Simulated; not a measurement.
**An added Si started as a split pair with a Be atom in zincblende BeS, 65 atoms, charge 0**

Computed with DFT, PBEsol, PAW, plane waves.

Input file:

```yaml
crystal:
  lattice:
    - [9.675994, 0.000000, 0.000000]
    - [0.000000, 9.675994, 0.000000]
    - [0.000000, 0.000000, 9.675994]
  atoms:
    - { symbol: Be, position: [0.000522, 0.998182, 0.999315] }
    - { symbol: Be, position: [0.000113, 0.001231, 0.497678] }
    - { symbol: Be, position: [0.998173, 0.503934, 0.004934] }
    - { symbol: Be, position: [0.003999, 0.499041, 0.500507] }
    - { symbol: Be, position: [0.500991, 0.002106, 0.997137] }
    - { symbol: Be, position: [0.499256, 0.998586, 0.501519] }
    - { symbol: Be, position: [0.500418, 0.499646, 0.000445] }
    - { symbol: Be, position: [0.415770, 0.417494, 0.499916] }
    - { symbol: Be, position: [0.251403, 0.250864, 0.000226] }
    - { symbol: Be, position: [0.251746, 0.245433, 0.499233] }
    - { symbol: Be, position: [0.253968, 0.749950, 0.002177] }
    - { symbol: Be, position: [0.248745, 0.750606, 0.502648] }
    - { symbol: Be, position: [0.748222, 0.250480, 0.002120] }
    - { symbol: Be, position: [0.749935, 0.249358, 0.498516] }
    - { symbol: Be, position: [0.749131, 0.750798, 0.001577] }
    - { symbol: Be, position: [0.747955, 0.747102, 0.500807] }
    - { symbol: Be, position: [0.246081, 0.999970, 0.247969] }
    - { symbol: Be, position: [0.253072, 0.997485, 0.749053] }
    - { symbol: Be, position: [0.251163, 0.499798, 0.245106] }
    - { symbol: Be, position: [0.247650, 0.496850, 0.748836] }
    - { symbol: Be, position: [0.750364, 0.000731, 0.250863] }
    - { symbol: Be, position: [0.751072, 0.999738, 0.752923] }
    - { symbol: Be, position: [0.750133, 0.499170, 0.250173] }
    - { symbol: Be, position: [0.751431, 0.498201, 0.747971] }
    - { symbol: Be, position: [0.000724, 0.247052, 0.249426] }
    - { symbol: Be, position: [0.999983, 0.248150, 0.749783] }
    - { symbol: Be, position: [0.001981, 0.751979, 0.245137] }
    - { symbol: Be, position: [0.003968, 0.752616, 0.750004] }
    - { symbol: Be, position: [0.497427, 0.251180, 0.249191] }
    - { symbol: Be, position: [0.500394, 0.250185, 0.748732] }
    - { symbol: Be, position: [0.499891, 0.754972, 0.248399] }
    - { symbol: Be, position: [0.503176, 0.752618, 0.748047] }
    - { symbol: S, position: [0.119666, 0.125804, 0.126202] }
    - { symbol: S, position: [0.123552, 0.124584, 0.623674] }
    - { symbol: S, position: [0.125250, 0.625706, 0.129708] }
    - { symbol: S, position: [0.128144, 0.625502, 0.622852] }
    - { symbol: S, position: [0.627012, 0.124235, 0.126933] }
    - { symbol: S, position: [0.624418, 0.126026, 0.625267] }
    - { symbol: S, position: [0.625588, 0.624333, 0.124439] }
    - { symbol: S, position: [0.626754, 0.624310, 0.624950] }
    - { symbol: S, position: [0.376035, 0.377292, 0.123495] }
    - { symbol: S, position: [0.376194, 0.372612, 0.622081] }
    - { symbol: S, position: [0.372261, 0.876360, 0.125266] }
    - { symbol: S, position: [0.371017, 0.870280, 0.625719] }
    - { symbol: S, position: [0.872991, 0.375015, 0.123799] }
    - { symbol: S, position: [0.872031, 0.376709, 0.628545] }
    - { symbol: S, position: [0.872111, 0.875736, 0.127003] }
    - { symbol: S, position: [0.876235, 0.873842, 0.628428] }
    - { symbol: S, position: [0.374170, 0.129515, 0.372691] }
    - { symbol: S, position: [0.375318, 0.120812, 0.874383] }
    - { symbol: S, position: [0.374763, 0.627966, 0.378110] }
    - { symbol: S, position: [0.374956, 0.622897, 0.874884] }
    - { symbol: S, position: [0.878167, 0.124252, 0.375973] }
    - { symbol: S, position: [0.875578, 0.127508, 0.876226] }
    - { symbol: S, position: [0.875482, 0.624108, 0.371954] }
    - { symbol: S, position: [0.876237, 0.625471, 0.876586] }
    - { symbol: S, position: [0.125109, 0.374401, 0.374491] }
    - { symbol: S, position: [0.129122, 0.376365, 0.875662] }
    - { symbol: S, position: [0.123811, 0.875282, 0.377687] }
    - { symbol: S, position: [0.123171, 0.874114, 0.877392] }
    - { symbol: S, position: [0.625925, 0.372913, 0.374335] }
    - { symbol: S, position: [0.626115, 0.374294, 0.873460] }
    - { symbol: S, position: [0.623461, 0.872060, 0.376684] }
    - { symbol: S, position: [0.622415, 0.872131, 0.876134] }
    - { symbol: Si, position: [0.583505, 0.582337, 0.497848] }
  symmetry: { detect: false }
kpoints:
  mp_grid: { grid: [1, 1, 1], shift: [0.25, 0.25, 0.25] }
hamiltonian:
  xc: pbesol
scf:
  occupations: { method: fermi_dirac, width: 0.01 }
relax:
  f_tol: 0.03
  max_steps: 80
  escape_saddle: false
  adjacent_minimum: "off"
output:
  forces: true
  eigenvalues: true
  populations: true
```

Started with:

```sh
dft run in.yaml --threads 8 --pin off --max-ram 13300MiB --runs-dir r --events-out ev --progress --plain
```

Output (machine lines and repeated set-up lines are left out; […] marks rows cut from tables):

```
Pseudopotentials: kind: paw
Functional definition: PBEsol
  exchange = pbesol_x
  correlation = pbesol_c
Crystal: 65 atoms, lattice volume = 905.914 Å³
Basis set: ecut = 420 eV, 17773 PW (Γ), exchange–correlation on 144×144×144 points (8 copies of the dense FFT grid, shifted against one another)
Bands: 195, of which v1, the nominal top of the filled ones, is band 130 counted from 1 (129 counted from 0)
Symmetry: 1 space group operations
k-points: 1
Non-local potential: Be, projectors of the file, l = 0: 2, l = 1: 2, l = 2: 1
Non-local potential: S, projectors of the file, l = 0: 2, l = 1: 2, l = 2: 2
[…]
Initial density: superposition of atomic densities (neutral atoms: chi_scale 0, normalization atom), corrected by the library's trained network
Initial wavefunctions: pseudopotential atomic-orbital guess
Functional: x = pbesol(κ = 0.804, μ = 0.12345679012345678), c = pbesol(β = 0.046)
SCF iter   1: F=—  HF=-31867.924088 eV  |F-HF|=—  |Δ(HF+E_count)|=         —  Δρ=1.04e-2  dr2=2.31e0  ethr=1.77e-3  ⟨swp⟩=9.0  Hψ=1176  notcnv=0  defer=36
[…]
SCF iter   2: F=—  HF=-31867.338614 eV  |F-HF|=—  |Δ(HF+E_count)|=   5.85e-1  Δρ=4.93e-3  dr2=3.55e-1  ethr=8.89e-4  ⟨swp⟩=3.0  Hψ=247  notcnv=0  defer=52
[…]
SCF 1 converged in 8 iterations: F = -31867.231905 eV  dr2 = 6.82e-6
[…]
relax step   1: F+E_penalty+E_count = -31867.23190548 eV  Δ(F+E_penalty+E_count) = +0.000e0 eV  max|allowed force component| = 6.735e1 eV/Å  Δτ_max = 0.0000 Å  (8 SCF iters, dr2 threshold 2.25e-5 eV, accepted)
Initial density: handed on by an earlier stage of this run
Initial wavefunctions: those handed on with the density
[…]
[…]
SCF 2 converged in 6 iterations: F = -31886.273941 eV  dr2 = 1.27e-5
[…]
relax step   2: F+E_penalty+E_count = -31886.27394124 eV  Δ(F+E_penalty+E_count) = -1.904e1 eV  max|allowed force component| = 1.571e1 eV/Å  Δτ_max = 0.1949 Å  (6 SCF iters, dr2 threshold 1.00e-4 eV, accepted)
[…]
relax step   3: F+E_penalty+E_count = -31891.36962737 eV  Δ(F+E_penalty+E_count) = -5.096e0 eV  max|allowed force component| = 5.088e0 eV/Å  Δτ_max = 0.1962 Å  (5 SCF iters, dr2 threshold 1.00e-4 eV, accepted)
[…]
relax step   4: F+E_penalty+E_count = -31892.82736362 eV  Δ(F+E_penalty+E_count) = -1.458e0 eV  max|allowed force component| = 1.197e0 eV/Å  Δτ_max = 0.1946 Å  (5 SCF iters, dr2 threshold 1.00e-4 eV, accepted)
[…]
relax step   5: F+E_penalty+E_count = -31893.07431501 eV  Δ(F+E_penalty+E_count) = -2.470e-1 eV  max|allowed force component| = 2.822e-1 eV/Å  Δτ_max = 0.1869 Å  (5 SCF iters, dr2 threshold 8.96e-5 eV, accepted)
[…]
relax step   6: F+E_penalty+E_count = -31893.09976945 eV  Δ(F+E_penalty+E_count) = -2.545e-2 eV  max|allowed force component| = 3.188e-1 eV/Å  Δτ_max = 0.1021 Å  (5 SCF iters, dr2 threshold 4.98e-6 eV, accepted)
[…]
relax step   7: F+E_penalty+E_count = -31893.11910323 eV  Δ(F+E_penalty+E_count) = -1.933e-2 eV  max|allowed force component| = 1.863e-1 eV/Å  Δτ_max = 0.0530 Å  (4 SCF iters, dr2 threshold 6.35e-6 eV, accepted)
[…]
relax step   8: F+E_penalty+E_count = -31893.17697818 eV  Δ(F+E_penalty+E_count) = -5.787e-2 eV  max|allowed force component| = 3.004e-1 eV/Å  Δτ_max = 0.2000 Å  (5 SCF iters, dr2 threshold 1.18e-5 eV, accepted)
[…]
relax step   9: F+E_penalty+E_count = -31893.26798950 eV  Δ(F+E_penalty+E_count) = -9.101e-2 eV  max|allowed force component| = 4.065e-1 eV/Å  Δτ_max = 0.1165 Å  (5 SCF iters, dr2 threshold 3.08e-5 eV, accepted)
[…]
relax step  10: F+E_penalty+E_count = -31893.33183067 eV  Δ(F+E_penalty+E_count) = -6.384e-2 eV  max|allowed force component| = 4.468e-1 eV/Å  Δτ_max = 0.2000 Å  (5 SCF iters, dr2 threshold 1.00e-4 eV, accepted)
[…]
relax step  11: F+E_penalty+E_count = -31893.22001420 eV  Δ(F+E_penalty+E_count) = +1.118e-1 eV  max|allowed force component| = 1.316e0 eV/Å  Δτ_max = 0.1355 Å  (4 SCF iters, dr2 threshold 1.00e-4 eV, rejected (line search))
[…]
SCF 12 converged in 7 iterations: F = -31893.352958 eV  dr2 = 1.27e-8
[…]
relax step  12: F+E_penalty+E_count = -31893.35295831 eV  Δ(F+E_penalty+E_count) = -2.113e-2 eV  max|allowed force component| = 1.996e-1 eV/Å  Δτ_max = 0.0678 Å  (7 SCF iters, accepted)
[…]
[…]
SCF 13 converged in 4 iterations: F = -31893.360214 eV  dr2 = 5.04e-6
relax step  13: F+E_penalty+E_count = -31893.36021373 eV  Δ(F+E_penalty+E_count) = -7.255e-3 eV  max|allowed force component| = 9.512e-2 eV/Å  Δτ_max = 0.0591 Å  (4 SCF iters, dr2 threshold 7.95e-6 eV, accepted)
[…]
preconditioner: auto → Resta (q_TF=auto, 2.216 Å⁻¹)  ε∞=4.3  [insulator: Δε(μ)=1.387 eV  Ē_g=11.016 eV  σ=0.010 eV  W_gap=1.00  n_scr=170 (ndim 8)  ℏωp=19.9 eV  f_vac=0.000  D(μ)=0.00/eV (n_scr^D=0)  ε∞_Penn≈4.3]
[…]
SCF 14 converged in 4 iterations: F = -31893.363946 eV  dr2 = 6.03e-7
relax step  14: F+E_penalty+E_count = -31893.36394564 eV  Δ(F+E_penalty+E_count) = -3.732e-3 eV  max|allowed force component| = 1.195e-2 eV/Å  Δτ_max = 0.0180 Å  (4 SCF iters, dr2 threshold 1.81e-6 eV, accepted)
[…]
preconditioner: auto → Resta (q_TF=auto, 2.216 Å⁻¹)  ε∞=4.3  [insulator: Δε(μ)=1.385 eV  Ē_g=11.015 eV  σ=0.010 eV  W_gap=1.00  n_scr=170 (ndim 8)  ℏωp=19.9 eV  f_vac=0.000  D(μ)=0.00/eV (n_scr^D=0)  ε∞_Penn≈4.3]
SCF iter   2: F=—  HF=-31893.363946 eV  |F-HF|=—  |Δ(HF+E_count)|=   1.81e-5  Δρ=4.56e-6  dr2=1.92e-7  ethr=2.35e-10  ⟨swp⟩=2.0  Hψ=232  notcnv=0
SCF iter   3: F=-31893.363946 eV  HF=-31893.363946 eV  |F-HF|=2.70e-9  |Δ(HF+E_count)|=   4.04e-8  Δρ=9.37e-7  dr2=1.35e-8  ethr=3.85e-11  ⟨swp⟩=3.0  Hψ=459  notcnv=0
SCF 15 converged in 3 iterations: F = -31893.363946 eV  dr2 = 1.35e-8
relax step  15: F+E_penalty+E_count = -31893.36394580 eV  Δ(F+E_penalty+E_count) = -1.573e-7 eV  max|allowed force component| = 1.197e-2 eV/Å  Δτ_max = 0.0000 Å  (3 SCF iters, accepted)
SCF converged after 3 iterations
Free energy (F): -31893.363946 eV
Harris-Foulkes:  -31893.363946 eV  (|F-HF|=2.70e-9)
Internal energy: -31893.363946 eV  (E = F + TS)
E sigma→0 (E₀):  -31893.363946 eV
Fermi energy:    7.857692 eV
--- Per-component energies (eV) ---
  E_band       = 103.842526
  E_kinetic    = 4165.199855
  E_local      = -3652.282126  (includes V_loc(G=0)·N_el)
  E_nonlocal   = 1084.947266
  E_hartree    = 1125.951244
  E_xc         = -3780.475982
  E_vxc        = -3538.499228  (∫ρ·V_xc dr)
  E_paw        = -21027.078582  (= ΣΔE_a)
  E_vpaw       = -207.424771  (= ΣTr[D̂ρ^β])
  E_aug_tail   = 0.000046  (compensation charges beyond the density's cutoff)
  E_ewald      = -9811.944608
  E_core_change = 2.318941  (= ΣΔE_core)
  E_smearing   = -0.000000  (= −TS)
  E_closure    = 0.000000  (closes the sum)
  Σ components = -31893.363946   (vs F -31893.363946, Δ=0.00e0)
--- Forces (eV/Å), atoms counted from 1 ---
  atom   1  Be     0.00114734     0.00108076     0.00002252
  atom   2  Be     0.00188987    -0.00275020    -0.00208728
  atom   3  Be     0.00084079    -0.00551331     0.00372658
  atom   4  Be    -0.00083607    -0.00182329    -0.00012677
  atom   5  Be     0.00370727    -0.00205450    -0.00049269
  atom   6  Be    -0.00277191     0.00029081     0.00415925
  atom   7  Be    -0.00007650     0.00041236     0.00207739
  atom   8  Be     0.00257441    -0.00446190     0.00429104
  atom   9  Be     0.00019108     0.00134320     0.00206082
  atom  10  Be     0.00122551    -0.00205247    -0.00131749
  atom  11  Be    -0.00523659     0.00440448     0.00244869
  atom  12  Be     0.00298533    -0.00103900     0.00496962
  atom  13  Be     0.00347554     0.00041599     0.00333319
  atom  14  Be    -0.00210826     0.00101076    -0.00050001
  atom  15  Be    -0.00289872    -0.00519371    -0.00079571
  atom  16  Be     0.00884819    -0.00896343     0.00278675
  atom  17  Be     0.00117419    -0.00015453     0.00182548
  atom  18  Be    -0.00430117     0.00603509     0.00571596
  atom  19  Be     0.00119178    -0.00143383     0.00348748
  atom  20  Be     0.00124088     0.00094097     0.00238022
  atom  21  Be    -0.00231748    -0.00253674     0.00527153
  atom  22  Be     0.00079309    -0.00089293     0.00022925
  atom  23  Be    -0.00187454    -0.00388983     0.00160106
  atom  24  Be    -0.00493802     0.00536273     0.00068626
  atom  25  Be    -0.00016319     0.00046644     0.00052033
  atom  26  Be    -0.00187097     0.00391222     0.00284446
  atom  27  Be     0.00139292    -0.00071446    -0.00262617
  atom  28  Be     0.00153642     0.00230701    -0.00191057
  atom  29  Be     0.00476737     0.00006318     0.00240601
  atom  30  Be     0.00159134     0.00173446     0.00299009
  atom  31  Be    -0.00402088    -0.00495277    -0.00028819
  atom  32  Be    -0.00186013    -0.00507167     0.00678205
[…]
  atom  34  S     -0.00025852     0.00071216    -0.00193815
  atom  35  S     -0.00773887     0.00252973    -0.00212790
  atom  36  S      0.00115565     0.00112184    -0.00133209
  atom  37  S      0.00050686     0.00106459     0.00128341
  atom  38  S     -0.00072230    -0.00269278     0.00015400
  atom  39  S      0.00197635     0.00553209    -0.00699599
  atom  40  S      0.00440721     0.00461526    -0.00415986
  atom  41  S      0.00004574    -0.00054860    -0.00324118
  atom  42  S      0.00421595     0.00535626     0.00053744
  atom  43  S      0.00001145    -0.00112559     0.00047510
  atom  44  S      0.00752631    -0.00519633    -0.00274030
  atom  45  S      0.00150929     0.00166519    -0.00444049
  atom  46  S     -0.00128757     0.00334066    -0.00007157
  atom  47  S     -0.00100266    -0.00078379     0.00012450
  atom  48  S      0.00123456     0.00222359     0.00597519
  atom  49  S     -0.00237745    -0.00025481     0.00038633
  atom  50  S     -0.00277337    -0.00049568    -0.00393996
  atom  51  S     -0.00684099     0.00221036    -0.01196877
  atom  52  S     -0.00205462    -0.00369124    -0.00044637
  atom  53  S     -0.00023821     0.00131143    -0.00095271
  atom  54  S     -0.00095840    -0.00046690     0.00121544
  atom  55  S      0.00430152     0.00763574    -0.01066416
  atom  56  S     -0.00221746     0.00264523    -0.00018065
  atom  57  S     -0.00003896     0.00159480    -0.00122122
  atom  58  S     -0.00081933    -0.00159027    -0.00195208
  atom  59  S      0.00024658     0.00127628    -0.00199474
  atom  60  S      0.00112067    -0.00211014    -0.00049317
  atom  61  S     -0.00527056    -0.00252815    -0.00400223
  atom  62  S     -0.00482850    -0.00033117    -0.00264850
  atom  63  S      0.00343123     0.00212625    -0.00005850
  atom  64  S     -0.00372271    -0.00042374     0.00007605
  atom  65  Si     0.00736407    -0.00195804     0.00264037
  max |Σ_I F_I| component: 1.91e-5 eV/Å
--- Band table (eV) ---
  k-point 0: bands = ["-8.1396", "-7.7652", "-7.6482", "-7.6038", "-7.3254", "-7.2464", "-7.2106", "-6.9754", "-6.8680", "-6.8430", "-6.7851", "-6.6430", "-6.6304", "-6.6113", "-6.6001", "-6.5867", "-6.5479", "-6.5271", "-6.5148", "-6.4583", "-6.2891", "-6.2651", "-6.2199", "-6.1275", "-6.1264", "-6.1021", "-6.0954", "-6.0802", "-6.0741", "-6.0513", "-6.0310", "-5.8223", "-1.0942", "-0.1662", "-0. …
--- Relaxed structure (15 steps of the walk, 14 accepted, 0 SCFs on fresh bases) ---
  F+E_penalty+E_count = -31893.36394580 eV   max|allowed force component| = 1.197e-2 eV/Å
  atoms:
    - { symbol: Be, position: [-0.0011768003332099741, 0.9984624564618951, 0.9955141239619067] }
    - { symbol: Be, position: [-0.0036897193425596817, -0.0038209618810151496, 0.4992759804370867] }
    - { symbol: Be, position: [1.0080834263226075, 0.4924751478120159, 0.0063712637557860104] }
    - { symbol: Be, position: [-0.0012824132144050586, 0.4988887603365182, 0.49624113346459264] }
    - { symbol: Be, position: [0.4926861748491994, 0.007775219421637732, 1.0062398261734231] }
    - { symbol: Be, position: [0.4991637288927414, 0.998660415578706, 0.49590820117428547] }
    - { symbol: Be, position: [0.4973086035233535, 0.4970271081891577, -0.0012214664330217034] }
    - { symbol: Be, position: [0.4711710697806805, 0.47097021319184906, 0.4771273316530126] }
    - { symbol: Be, position: [0.24673361105272426, 0.24640720857273163, -0.0031348647767579633] }
    - { symbol: Be, position: [0.2441435158745023, 0.24398107666714955, 0.4989110607273888] }
    - { symbol: Be, position: [0.24488503258751695, 0.7486867381280483, -0.0014611528395707496] }
    - { symbol: Be, position: [0.24706999428873527, 0.7459101244816495, 0.4971971217952036] }
    - { symbol: Be, position: [0.7490417294183054, 0.24458194886670706, -0.0014488233388453787] }
    - { symbol: Be, position: [0.7462362900563401, 0.24693425276452352, 0.49728401126789595] }
    - { symbol: Be, position: [0.7504574528791311, 0.7501866766778272, -0.0006583078877462599] }
    - { symbol: Be, position: [0.7629343366330046, 0.7636482575102626, 0.46416231870723146] }
    - { symbol: Be, position: [0.2461751648873767, 0.9976983717115101, 0.24906460390787674] }
    - { symbol: Be, position: [0.24769483239504556, 0.9962569327005997, 0.7464330498065643] }
    - { symbol: Be, position: [0.24476488928716347, 0.49511628157620025, 0.2450004630580606] }
    - { symbol: Be, position: [0.24530279523708096, 0.49682172454165363, 0.7479413752329059] }
    - { symbol: Be, position: [0.750104500965457, 0.00489831971670395, 0.24268791640592993] }
    - { symbol: Be, position: [0.7453409367009929, 0.9964218594848281, 0.7479080118578346] }
    - { symbol: Be, position: [0.7496216808770483, 0.4967880536675391, 0.24400232855040274] }
    - { symbol: Be, position: [0.7609201316182329, 0.4843851561024169, 0.7756097900701837] }
    - { symbol: Be, position: [-0.0020166527756167035, 0.24600463440964754, 0.24910445624559305] }
    - { symbol: Be, position: [0.9968668323410751, 0.24715166152727655, 0.7465563678410222] }
    - { symbol: Be, position: [0.004758770668307455, 0.7496650966556887, 0.2431952126594065] }
    - { symbol: Be, position: [-0.003511571776237673, 0.7450358378349653, 0.7479418460721478] }
    - { symbol: Be, position: [0.49532812998525694, 0.24462065195275975, 0.24496742711331349] }
    - { symbol: Be, position: [0.4970524350211157, 0.24499850731355552, 0.747890876227295] }
    - { symbol: Be, position: [0.4969927209506499, 0.7495035760380501, 0.24388627535709315] }
    - { symbol: Be, position: [0.48518792031872393, 0.7605119423548763, 0.7753478709875465] }
    - { symbol: S, position: [0.12278411670290788, 0.1225259199381402, 0.1230477925171334] }
    - { symbol: S, position: [0.12113883302314016, 0.12067475197204458, 0.6231410512132176] }
    - { symbol: S, position: [0.12743717971135993, 0.6233965816552776, 0.12394329620349606] }
    - { symbol: S, position: [0.12287336452167222, 0.6223736214164788, 0.622624383126912] }
    - { symbol: S, position: [0.623570251567321, 0.12727501013087011, 0.1237077579278626] }
    - { symbol: S, position: [0.6226212451405625, 0.1226958263658244, 0.6225260220901575] }
    - { symbol: S, position: [0.6237198840602168, 0.6234693541671282, 0.12196945841530574] }
    - { symbol: S, position: [0.6625980696940137, 0.6618574818552357, 0.7330327724509322] }
    - { symbol: S, position: [0.37158193035611964, 0.37139242876364265, 0.12243394203452748] }
    - { symbol: S, position: [0.36676288944752633, 0.3665206432184752, 0.6255320122818611] }
    - { symbol: S, position: [0.3699005035599946, 0.8748298192695758, 0.12336199513040029] }
    - { symbol: S, position: [0.3766557815394701, 0.8697349179371657, 0.6222898544543393] }
    - { symbol: S, position: [0.8750447626971128, 0.3697179172303036, 0.12350737338111875] }
    - { symbol: S, position: [0.870172558465554, 0.376096863673807, 0.6225505682330615] }
    - { symbol: S, position: [0.8760268995096384, 0.8756898371325719, 0.12288114313903975] }
    - { symbol: S, position: [0.8712838202793879, 0.8711921404878065, 0.6199121064689874] }
    - { symbol: S, position: [0.37156956259662643, 0.12251511258662762, 0.37363654747106906] }
    - { symbol: S, position: [0.3705660566207709, 0.12287961264702978, 0.872676545667333] }
    - { symbol: S, position: [0.36562770085590823, 0.6224831643427339, 0.3650072172585816] }
    - { symbol: S, position: [0.3657629552508238, 0.6207481995760613, 0.8791074690287571] }
    - { symbol: S, position: [0.8738069329468583, 0.123460366553983, 0.3745442293777293] }
    - { symbol: S, position: [0.8731418098072679, 0.12225824057020619, 0.8709888486536885] }
    - { symbol: S, position: [0.8842363567836159, 0.6219432803395578, 0.36106993992149744] }
    - { symbol: S, position: [0.8907603816537797, 0.6177429812933998, 0.8890404588682251] }
    - { symbol: S, position: [0.12262992804023318, 0.37142970898522576, 0.3737500000018036] }
    - { symbol: S, position: [0.12323769793281127, 0.37030623214490443, 0.8727674121324311] }
    - { symbol: S, position: [0.12360814674285701, 0.8735423838851581, 0.374614076954231] }
    - { symbol: S, position: [0.1225468619654095, 0.8727719484652362, 0.8709204749433759] }
    - { symbol: S, position: [0.6227336855160139, 0.365444410049771, 0.3650470333641428] }
    - { symbol: S, position: [0.6209543362441734, 0.36530845292113856, 0.8792245746679023] }
    - { symbol: S, position: [0.6221004423921621, 0.8846859072164942, 0.36031606143353856] }
    - { symbol: S, position: [0.6181671698372808, 0.8904594579384316, 0.888953131051743] }
    - { symbol: Si, position: [0.6154493345670673, 0.6162021749017528, 0.5312578209005474] }
--- Löwdin populations: 65 sites ---
  site symbol       q [e]
     0     Be      0.5975
     1     Be      0.6009
[…]
    63      S      7.0384
    64     Si      4.6769
  spilling = 0.040878 (of n_electrons = 260.000000)
```

Total energies depend on the potentials used, so only differences within one code and one set of settings carry meaning.

One k point and one spin start were run, so the state needn't be the lowest, and an added charge can sit in a band of the host.

Time: 38 s of wall time on 8 threads of an EPYC 9R45 processor, on a host shared with other runs; peak host memory 1.5 GiB.
